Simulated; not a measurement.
# Phonon-limited resistivity of HfMo2 in the C11b ordering

The plan: relax HfMo2 in the C11b ordering, check its phonons, and, if the lattice is stable, compute its Eliashberg function and ρ(T).

Program: an electronic-structure code. Level of theory: DFT PBE, scalar-relativistic, plane waves, PAW. Results are calculated unless marked as measured.

Most raw output is cut from this account.

The structure was built from a prototype and need not be the compound's stable phase.

## Step 1: Set-up

It takes space group I4/mmm (No. 139, tetragonal). The conventional cell has a = 3.296 Å, b = 3.296 Å, c = 9.888 Å, α = 90.00°, β = 90.00°, γ = 90.00°. Nearest to Hf lie 8 Mo at 2.85 Å. Nearest to Mo lie 4 Hf at 2.85 Å and 4 Mo at 2.85 Å. Farther neighbours are not listed.

As a file:

```cif
data_structure
_symmetry_space_group_name_H-M 'P 1'
_symmetry_Int_Tables_number 1
_cell_length_a 3.2959
_cell_length_b 3.2959
_cell_length_c 5.4656
_cell_angle_alpha 72.452
_cell_angle_beta 72.452
_cell_angle_gamma 90.000
_cell_volume 53.70
loop_
_atom_site_label
_atom_site_type_symbol
_atom_site_fract_x
_atom_site_fract_y
_atom_site_fract_z
_atom_site_occupancy
Hf1 Hf 0.00000 0.00000 0.00000 1
Mo2 Mo 0.66667 0.66667 0.66667 1
Mo3 Mo 0.33333 0.33333 0.33333 1
```

## Step 2: Rough relaxation

The start is far from rest, so a relaxation with loose thresholds does the first part.

input.yaml

```yaml
crystal:
  lattice:
    - [3.29586, 0.0, 0.0]
    - [0.0, 3.29586, 0.0]
    - [1.64793, 1.64793, 4.94379]
  atoms:
    - { symbol: Hf, position: [0.0, 0.0, 0.0] }
    - { symbol: Mo, position: [0.66666667, 0.66666667, 0.66666667] }
    - { symbol: Mo, position: [0.33333333, 0.33333333, 0.33333333] }
kpoints:
  mp_grid: { grid: [6, 6, 6] }
hamiltonian:
  xc: pbe
scf:
  occupations: { method: gaussian, width: 0.1 }
output:
  forces: true
  stress: true
  eigenvalues: true
relax:
  adjacent_minimum: "off"
  f_tol: 0.05
  max_steps: 80
  cell: { stress_tol: 0.5 }
```

On the command line:

```console
> dft run input.yaml --threads 4 --pin off --max-ram 8192MiB --backend cpu --events-out ev --progress --plain --runs-dir out
```

The job ended after 5.3 s (4 threads of Arm Neoverse V2, shared host; peak memory 0.39 GiB; 18 s of CPU time).

Relaxation path:

```csv
step,energy less that of the first step (eV),largest force component (eV/Å),pressure (GPa),volume (Å³)
1,0.0000,2.0211,-6.06,53.70
2,-0.0747,2.4471,8.72,51.16
3,-0.3073,0.4432,-2.26,52.86
4,-0.3206,0.1197,-0.04,52.36
5,-0.3213,0.0031,0.14,52.36
6*,-0.3209,0.0031,0.14,52.36
```

Relaxation steps marked * repeat the geometry before them on a plane-wave basis chosen anew for their cell, so energy and pressure can jump there.

The run keeps the 16 symmetry operations that it works with, so distortions that break them were not tested.

```csv
"conventional cell, symmetrised",before,after,change
a (Å),3.296,3.224,-2.2 %
b (Å),3.296,3.224,-2.2 %
c (Å),9.888,10.075,+1.9 %
volume (Å³/atom),17.90,17.45,-2.5 %
```

The atoms that moved most (Å, as changes of fractional coordinates times the final cell):

```csv
atom,dx,dy,dz,length
Mo2,0.000,0.000,-0.123,0.123
Mo3,0.000,0.000,0.123,0.123
```

The relaxed structure:

```xyz
3
Lattice="3.2240 0.0000 0.0000 0.0000 3.2240 0.0000 1.6120 1.6120 5.0374" Properties=species:S:1:pos:R:3 pbc="T T T"
Hf    0.0000    0.0000    0.0000
Mo    3.2240    3.2240    3.2349
Mo    1.6120    1.6120    1.8025
```

This step gave:

* pressure: 0.1422 GPa
* volume per atom: 17.45 Å³
* metallic on mesh: yes
* gap on the k-mesh: 0 eV

The largest force is now 0.0031 eV/Å and the largest stress component 0.17 GPa.

## Step 3: Relaxing cell and atoms

The structure is brought to rest under this functional.

input.yaml

```yaml
crystal:
  lattice:
    - [3.223960105, 0.0, 0.0]
    - [0.0, 3.223960105, 0.0]
    - [1.6119800525, 1.6119800525, 5.0373957551]
  atoms:
    - { symbol: Hf, position: [0.0, 0.0, 0.0] }
    - { symbol: Mo, position: [0.6789136842, 0.6789136842, 0.6421726315] }
    - { symbol: Mo, position: [0.3210863158, 0.3210863158, 0.3578273685] }
kpoints:
  mp_grid: { grid: [10, 10, 10] }
hamiltonian:
  xc: pbe
scf:
  occupations: { method: gaussian, width: 0.1 }
output:
  forces: true
  stress: true
  eigenvalues: true
  write_density: true
  write_potential: true
  elf: true
  volumetric_format: npy
relax:
  adjacent_minimum: "off"
  f_tol: 0.005
  max_steps: 80
  cell: { stress_tol: 0.05 }
```

Run time: 9.3 s. Hardware: 4 threads; peak memory 0.48 GiB; 35 s of CPU time.

Little changed from the start: no atom moved by 0.005 Å and no cell edge by 0.1 %.

This step gave:

* pressure: 0.009150 GPa
* volume per atom: 17.46 Å³

ELF in the ac plane of the conventional cell at fractional y = 0.000, with atoms of Hf and Mo within 0.2 Å of it. It is the smooth field of the valence electrons, not physical close to the nuclei.

Ten even steps from '0' (0.16) to '9' (0.83), each cell a mean:
```
99951012102699
66410134310246
00012455432100
12344433344321
01233333333210
33211233321123
77741123201577
46751012102675
77741134212577
33211345421233
01123443433211
44544322234444
33344322334433
00113444432100
66521245321356
57751023202686
56751012102676
77531123211367
00112333332110
12344333344321
01133444443210
11001345421001
98630023201478
99962001003799
```
Columns run along a (3.2 Å), rows up along c (10.1 Å), edges of the conventional cell, whose origin can differ from the input's. Atoms in or near the plane, at fractional coordinates: Hf at (0.00, 0.00), Mo at (0.00, 0.32), Mo at (0.00, 0.68).

Valence density in the ac plane of the conventional cell at fractional y = 0.000, with atoms of Hf and Mo within 0.2 Å of it. It is the smooth field of the valence electrons, not physical close to the nuclei.

Ten steps, logarithmic in the rise over the least value, from '0' (0 e/Å³) to '9' (30 e/Å³), each cell a mean:
```
98742000003579
65420000001245
10000000000001
00000000000000
00000000000000
33210000001123
66531000002456
66642000012466
66531000002456
33210000000123
00000000000000
00000000000000
00000000000000
11000000000001
54321000001244
66542000012466
66542000012466
55421000001345
11100000000111
00000000000000
00000000000000
22100000000112
77531000002467
99752000013689
```
Columns run along a (3.2 Å), rows up along c (10.1 Å), edges of the conventional cell, whose origin can differ from the input's. Atoms in or near the plane, at fractional coordinates: Hf at (0.00, 0.00), Mo at (0.00, 0.32), Mo at (0.00, 0.68).

Electrostatic potential energy in the ac plane of the conventional cell at fractional y = 0.000, with atoms of Hf and Mo within 0.2 Å of it. With pseudopotentials it is smooth inside the atoms' cores, unlike the true potential.

Ten even steps from '_' (-56 eV) to '@' (22 eV), each cell a mean:
```
++====**##@@@@@@@@%%##++====
++++**%%%%@@@@@@@@@@%%##**++
%%%%@@@@@@@@@@@@@@@@@@@@@@%%
@@@@@@@@@@@@@@@@@@@@@@@@@@@@
@@@@@@@@@@@@@@@@@@@@@@@@@@@@
****##%%@@@@@@@@@@@@@@%%##**
__..--**%%@@@@@@@@@@##++::..
____..==##@@@@@@@@%%**--____
__..--**%%@@@@@@@@@@##++::..
++**##%%@@@@@@@@@@@@@@%%##**
@@@@@@@@@@@@@@@@@@@@@@@@@@@@
@@@@@@@@@@@@@@@@@@@@@@@@@@@@
@@@@@@@@@@@@@@@@@@@@@@@@@@@@
%%%%@@@@@@@@@@@@@@@@@@@@@@%%
--==++##@@@@@@@@@@@@%%##++==
____::++##@@@@@@@@%%##==..__
____..==##@@@@@@@@%%**--..__
::--++##%%@@@@@@@@@@%%**==--
##%%%%@@@@@@@@@@@@@@@@@@%%%%
@@@@@@@@@@@@@@@@@@@@@@@@@@@@
@@@@@@@@@@@@@@@@@@@@@@@@@@@@
####%%@@@@@@@@@@@@@@@@%%%%##
====++##%%@@@@@@@@@@%%**++==
++++==++##@@@@@@@@%%##++==++
```
Columns run along a (3.2 Å; values clipped at the 3rd and 97th percentile), rows up along c (10.1 Å), edges of the conventional cell, whose origin can differ from the input's. Atoms in or near the plane, at fractional coordinates: Hf at (0.00, 0.00), Mo at (0.00, 0.32), Mo at (0.00, 0.68).

The largest force is now 9.0e-4 eV/Å and the largest stress component 0.022 GPa.

## Step 4: Tight relaxation

Residual forces and stress shift phonon frequencies, so the cell is relaxed again, with tight thresholds and the mesh and smearing of this input.

input.yaml

```yaml
crystal:
  lattice:
    - [3.2236631476, 0.0, 0.0]
    - [0.0, 3.2236631476, 0.0]
    - [1.6118315738, 1.6118315738, 5.0401013309]
  atoms:
    - { symbol: Hf, position: [0.0, 0.0, 0.0] }
    - { symbol: Mo, position: [0.678975702, 0.678975702, 0.642048596] }
    - { symbol: Mo, position: [0.321024298, 0.321024298, 0.357951404] }
kpoints:
  mp_grid: { grid: [10, 10, 10] }
hamiltonian:
  xc: pbe
scf:
  occupations: { method: methfessel_paxton, width: 0.2 }
output:
  forces: true
  stress: true
  eigenvalues: true
relax:
  adjacent_minimum: "off"
  f_tol: 0.001
  max_steps: 60
  cell: { stress_tol: 0.01 }
```

Wall time 10 s (4 threads); peak memory 0.48 GiB.

Little changed from the start: no atom moved by 0.005 Å and no cell edge by 0.1 %.

Numbers from this step:

* pressure: -9.69e-4 GPa

The largest force is now 4.9e-4 eV/Å and the largest stress component 0.0075 GPa, small enough for phonons.

## Step 5: Phonons by linear response: q 2×2×2, k 6×6×6

Couplings are defined for a stable lattice alone, so phonons come first.

input.yaml

```yaml
crystal:
  lattice:
    - [3.2236190802, 0.0, 0.0]
    - [0.0, 3.2236190802, 0.0]
    - [1.6118095401, 1.6118095401, 5.0403094104]
  atoms:
    - { symbol: Hf, position: [0.0, 0.0, 0.0] }
    - { symbol: Mo, position: [0.6790416298, 0.6790416298, 0.6419167403] }
    - { symbol: Mo, position: [0.3209583702, 0.3209583702, 0.3580832597] }
kpoints:
  mp_grid: { grid: [6, 6, 6] }
hamiltonian:
  xc: pbe
scf:
  occupations: { method: methfessel_paxton, width: 0.2 }
output:
  eigenvalues: true
phonons:
  method: dfpt
  qmesh: [2, 2, 2]
  temperatures: { t_max: 1000, t_step: 50 }
  qpath:
    path:
      - [[0.0, 0.0, 0.0], [0.5, 0.5, 0.5], [0.5, 0.5, 0.75], [0.5, 0.0, 0.5], [0.0, 0.0, 0.0], [0.0, 0.0, 0.5], [0.44886915, 0.0, 0.72443457]]
      - [[0.55113085, 0.0, 0.27556543], [0.0, 0.0, 0.0]]
      - [[0.5, 0.5, 0.5], [0.55113085, 0.44886915, 0.5]]
      - [[0.44886915, 0.44886915, 0.94886915], [0.0, 0.0, 0.5]]
    npoints: 10
```

Run time: 44 s. Hardware: 4 threads; peak memory 0.77 GiB.

This step gave:

- zero point energy: 0.09087 eV/cell
- share of imaginary modes in the plain interpolation between solved wavevectors: 0
- highest frequency, solved or plainly interpolated: 256.9 cm⁻¹
- Debye temperature (second moment): 315 K

Solved on the 2×2×2 mesh alone; all other wavevectors are interpolated. The phonon branches at the labelled points (cm⁻¹):

```csv
point,branch 1,branch 2,branch 3,branch 4,branch 5,branch 6,branch 7,branch 8,branch 9
Γ,0,0,0,144,144,159,208,208,257
halfway,99,107,126,158,158,179,209,220,221
X,114,125,135,172,195,197,200,205,206
halfway,114,127,133,172,195,197,200,205,206
P,114,130,130,173,196,196,199,206,206
halfway,114,117,139,176,182,183,188,218,219
N,100,112,146,156,172,174,188,231,232
halfway,57,79,122,144,153,168,200,228,237
Γ,0,0,0,144,144,159,208,208,257
halfway,33,33,83,123,123,156,215,215,246
M,66,66,90,90,137,140,220,220,233
halfway,85,101,117,119,153,154,202,225,232
S,102,115,141,162,164,178,183,227,236
jump to S0,102,115,141,162,164,178,183,227,236
halfway,59,78,132,147,156,172,198,229,235
Γ,0,0,0,144,144,159,208,208,257
jump to X,114,125,135,172,195,197,200,205,206
halfway,114,126,134,172,196,196,201,205,206
R,114,126,134,170,194,196,203,205,206
jump to G,114,126,134,170,194,196,203,205,206
halfway,109,110,117,155,158,158,215,215,219
M,66,66,90,90,137,140,220,220,233
```

Lowest modes at the softest wavevector of the mesh. The modes at q = (0.000, 0.000, 0.500) (shares of kinetic energy by element, %):

```csv
mode,frequency (cm⁻¹),Hf %,Mo %
1,65.5,85,15
2,65.5,85,15
3,90.2,0,100
4,90.2,0,100
5,136.7,100,0
6,140.1,0,100
```

Displacements in mode 1 (65.5 cm⁻¹), the largest set to 1, in the home cell:
```
Hf1  1.00  0.00  0.00
Mo2 -0.40  0.00  0.00
Mo3  0.40  0.00  0.00
```

Displacements in mode 4 (90.2 cm⁻¹), the largest set to 1, in the home cell:
```
Hf1  0.00  0.00  0.00
Mo2 -1.00  0.03  0.00
Mo3 -1.00  0.03  0.00
```

Among the solved wavevectors the lowest mode, translations apart, is 65.5 cm⁻¹, so these are real on this k mesh.

## Step 6: Electron–phonon run: q 2×2×2, k 6×6×6, scattering 8×8×8

The cheapest meshes give a first estimate and the cost of a run.

Edit input.yaml of step 5 so:

```diff
@@ -28 +28,5 @@
     npoints: 10
+  electrical_resistivity:
+    mesh: [8, 8, 8]
+    temperatures: [20.0, 50.0, 77.0, 100.0, 150.0, 200.0, 300.0, 400.0, 600.0, 800.0]
+  electron_occupations: "off"
```

It took 82 s on 4 threads; peak memory 0.86 GiB.

This step gave:

| Property | Result |
| --- | --- |
| resistivity at 300 K | 9.415 μΩ cm, mean of the axes |
| coupling constant λ | 0.2932 |
| density of states at the Fermi level | 0.9603 states/eV a spin and cell |
| log mean phonon energy ħω_log | 17.6 meV |
| transport coupling constant λ_tr | 0.2636, 0.2636, 0.2797 (xx, yy, zz) |
| Drude plasma energy | 6.478, 6.478, 4.695 eV (xx, yy, zz) |
| resistivity times mean free path | 7.605, 7.605, 13.93 × 10⁻¹⁶ Ω m² (xx, yy, zz) |
| second-moment phonon energy ħω₂ | 19.88 meV, from the broadened α²F curve |

Resistivity, by row:

```csv
T (K),ρ_xx (μΩ cm),ρ_yy,ρ_zz,"ρ by Ziman's lowest order, mean","ρ by relaxation times, mean",within 2 % of the coarser mesh
20,0.007535,0.007535,0.01742,0.02088,0.01543,no
50,0.2897,0.2897,0.5818,0.5023,0.4264,no
77,0.9208,0.9208,1.84,1.403,1.329,no
100,1.572,1.572,3.145,2.28,2.265,no
150,3.012,3.012,6.032,4.203,4.337,no
200,4.393,4.393,8.801,6.074,6.322,no
300,7.05,7.05,14.14,9.738,10.14,no
400,9.667,9.667,19.44,13.4,13.91,no
600,14.9,14.9,30.1,20.91,21.47,no
800,20.18,20.18,40.93,28.81,29.12,no
```

By its own test the run is not converged in the mesh. λ = 0.293 and 9.41 μΩ cm at 300 K. The run's own test puts 65 % between its two finest meshes on the component of the resistivity at 300 K that moves most, so it is not converged. By the run's own test λ moves by 13 % between its two finest scattering meshes.

## Step 7: Electron–phonon run: q 2×2×2, k 8×8×8, scattering 12×12×12

The next rung changes the k mesh of the density and its response; the scattering mesh, which samples the Fermi surface.

Edit input.yaml of step 6 so:

```diff
@@ -10,3 +10,3 @@
 kpoints:
-  mp_grid: { grid: [6, 6, 6] }
+  mp_grid: { grid: [8, 8, 8] }
 hamiltonian:
@@ -29,4 +29,3 @@
   electrical_resistivity:
-    mesh: [8, 8, 8]
+    mesh: [12, 12, 12]
     temperatures: [20.0, 50.0, 77.0, 100.0, 150.0, 200.0, 300.0, 400.0, 600.0, 800.0]
-  electron_occupations: "off"
```

The job ended after 2.8 min (4 threads; peak memory 1.2 GiB).

This step gave:

```yaml
zero_point_energy: 0.09339 eV/cell
highest_frequency_solved_or_plainly_interpolated: 269.7 cm⁻¹
debye_temperature_second_moment: 324 K
resistivity_at_300_k: 9.891 μΩ cm, mean of the axes
coupling_constant_lambda: 0.2711
density_of_states_at_the_fermi_level: 0.958 states/eV a spin and cell
log_mean_phonon_energy_omega_log: 17.9 meV
transport_coupling_constant_lambda_tr: 0.2474, 0.2474, 0.2505 (xx, yy, zz)
drude_plasma_energy: 6.846, 6.846, 3.98 eV (xx, yy, zz)
resistivity_times_mean_free_path: 6.782, 6.782, 19.42 × 10⁻¹⁶ Ω m² (xx, yy, zz)
second_moment_phonon_energy_omega: 20.44 meV, from the broadened α²F curve
```

By its own test the run is not converged in the mesh. λ = 0.271 and 9.89 μΩ cm at 300 K, against 0.293 and 9.41 in the run with q 2×2×2, k 6×6×6, scattering 8×8×8 (-7.5 % and +5.1 %). The run's own test puts 32 % between its two finest meshes on the component of the resistivity at 300 K that moves most, more than that change. By the run's own test λ moves by 8 % between its two finest scattering meshes.

## Step 8: Coupling and resistivity: phonons taken to their low-smearing limit

The phonons between the solved wavevectors can be interpolated plainly or with the electrons' self-energy, which keeps Kohn anomalies.

Edit input.yaml of step 7 so:

```diff
@@ -31 +31,2 @@
     temperatures: [20.0, 50.0, 77.0, 100.0, 150.0, 200.0, 300.0, 400.0, 600.0, 800.0]
+  electron_occupations: {}
```

The job ended after 4.5 min (4 threads; peak memory 2.2 GiB; 17 min of CPU time).

This step gave:

```
resistivity at 300 K             : 10.31 μΩ cm, mean of the axes
coupling constant λ              : 0.2795
log mean phonon energy ħω_log    : 17.73 meV
transport coupling constant λ_tr : 0.2582, 0.2582, 0.2596 (xx, yy, zz)
second-moment phonon energy ħω₂  : 20.13 meV, from the broadened α²F curve
```

The Eliashberg function α²F has structure finer than the step of the table below, so its rows give means over 1 meV, whole bins alone (the curve runs from 0.141 to 35.9 meV). Peaks (meV: height): α²F 14.8: 0.128, 17.3: 0.210, 20.4: 0.195, 23.8: 0.330, 28.0: 0.178; α²F tr 14.8: 0.130, 17.3: 0.165, 20.4: 0.190, 23.8: 0.272, 28.0: 0.186.

The Eliashberg function α²F by phonon energy; means over each step:

```csv
phonon energy (meV),α²F,α²F tr
1,1.2e-5,0
2,3.0e-4,5.8e-5
3,0.00121,3.7e-4
4,0.00251,0.00114
5,0.00434,0.00261
6,0.00764,0.00582
7,0.0123,0.0110
8,0.0191,0.0193
9,0.0291,0.0317
10,0.0374,0.0440
11,0.0461,0.0544
12,0.0613,0.0654
13,0.0737,0.0763
14,0.100,0.101
15,0.115,0.111
16,0.0923,0.0863
17,0.145,0.121
18,0.102,0.0834
19,0.0819,0.0833
20,0.166,0.166
21,0.152,0.146
22,0.147,0.133
23,0.241,0.206
24,0.283,0.240
25,0.157,0.133
26,0.0605,0.0409
27,0.124,0.117
28,0.152,0.157
29,0.0774,0.0686
30,0.0405,0.0335
31,0.0458,0.0320
32,0.0393,0.0229
33,0.0180,0.0100
34,0.0159,0.00766
35,0.0155,0.00616
```

By its own test the run is not converged in the mesh. λ = 0.280 and 10.3 μΩ cm at 300 K, against 0.293 and 9.41 in the run with q 2×2×2, k 6×6×6, scattering 8×8×8 (-4.7 % and +9.5 %). The run's own test puts 31 % between its two finest meshes on the component of the resistivity at 300 K that moves most, more than that change. Other meshes differ between these two runs as well, so not all of this comes from the named setting.

## Step 9: Coupling and resistivity: shifted k mesh

The k mesh is shifted off the zone centre.

Edit input.yaml of step 8 so:

```diff
@@ -10,3 +10,3 @@
 kpoints:
-  mp_grid: { grid: [8, 8, 8] }
+  mp_grid: { grid: [6, 6, 6], shift: [0.5, 0.5, 0.5] }
 hamiltonian:
@@ -29,4 +29,4 @@
   electrical_resistivity:
-    mesh: [12, 12, 12]
+    mesh: [8, 8, 8]
     temperatures: [20.0, 50.0, 77.0, 100.0, 150.0, 200.0, 300.0, 400.0, 600.0, 800.0]
-  electron_occupations: {}
+  electron_occupations: "off"
```

The job ended after 2.1 min (4 threads; peak memory 0.94 GiB).

Numbers from this step:

- zero point energy: 0.09448 eV/cell
- highest frequency, solved or plainly interpolated: 276.1 cm⁻¹
- Debye temperature (second moment): 328 K
- resistivity at 300 K: 8.762 μΩ cm, mean of the axes
- coupling constant λ: 0.2699
- density of states at the Fermi level: 0.948 states/eV a spin and cell
- log mean phonon energy ħω_log: 18.22 meV
- transport coupling constant λ_tr: 0.2443, 0.2443, 0.2559 (xx, yy, zz)
- Drude plasma energy: 6.473, 6.473, 4.695 eV (xx, yy, zz)
- resistivity times mean free path: 7.643, 7.643, 13.93 × 10⁻¹⁶ Ω m² (xx, yy, zz)
- second-moment phonon energy ħω₂: 20.7 meV, from the broadened α²F curve

Some points of the scattering mesh along the symmetry lines, up to three branches each (those of largest λ), at most 39 rows; the frequencies are those of the scattering step, which can differ from the solved and plainly interpolated ones; single rows converge slowly. Mode couplings:

```csv
q1,q2,q3,branch,ħω (meV),λ_q,half width (meV)
0.5,0.5,0.5,2,16.86,0.0652,0.0551
0.5,0.5,0.5,3,17.12,0.0592,0.0517
0.5,0.5,0.5,4,23.96,0.0729,0.125
0.5,0,0.5,1,12.51,0.0563,0.0263
0.5,0,0.5,3,17.95,0.0474,0.0455
0.5,0,0.5,6,22.14,0.0321,0.0469
0.125,0,0.125,1,3.68,0.162,0.00656
0.125,0,0.125,2,4.51,0.0543,0.00329
0.125,0,0.125,6,21.55,0.0418,0.0577
0,0,0.375,1,7.28,0.0639,0.0101
0,0,0.375,6,19.99,0.0609,0.0725
0,0,0.375,9,33.91,0.0947,0.324
0,0,0.5,1,9.47,0.0407,0.0109
0,0,0.5,5,17.68,0.0682,0.0635
0,0,0.5,9,33.85,0.0974,0.332
```

By its own test the run is not converged in the mesh. λ = 0.270 and 8.76 μΩ cm at 300 K, against 0.293 and 9.41 in the run with q 2×2×2, k 6×6×6, scattering 8×8×8 (-7.9 % and -6.9 %). The run's own test puts 63 % between its two finest meshes on the component of the resistivity at 300 K that moves most, more than that change; on the next coarser mesh the mean ρ changes by -7.8 % between the two runs, against -6.9 % on the finest. By the run's own test λ moves by 12 % between its two finest scattering meshes.

(Part 1 of 2 ends here.)

[Logs are printed without paths, hosts, clocks, repeated set-up lines and the standing remarks that a program may print on its own settings, such as how far it seeks lower states.]

[Hosts, paths, dates, database ids (printed as entryN), source tags and the programs' standing remarks are cut or masked in the printed files.]
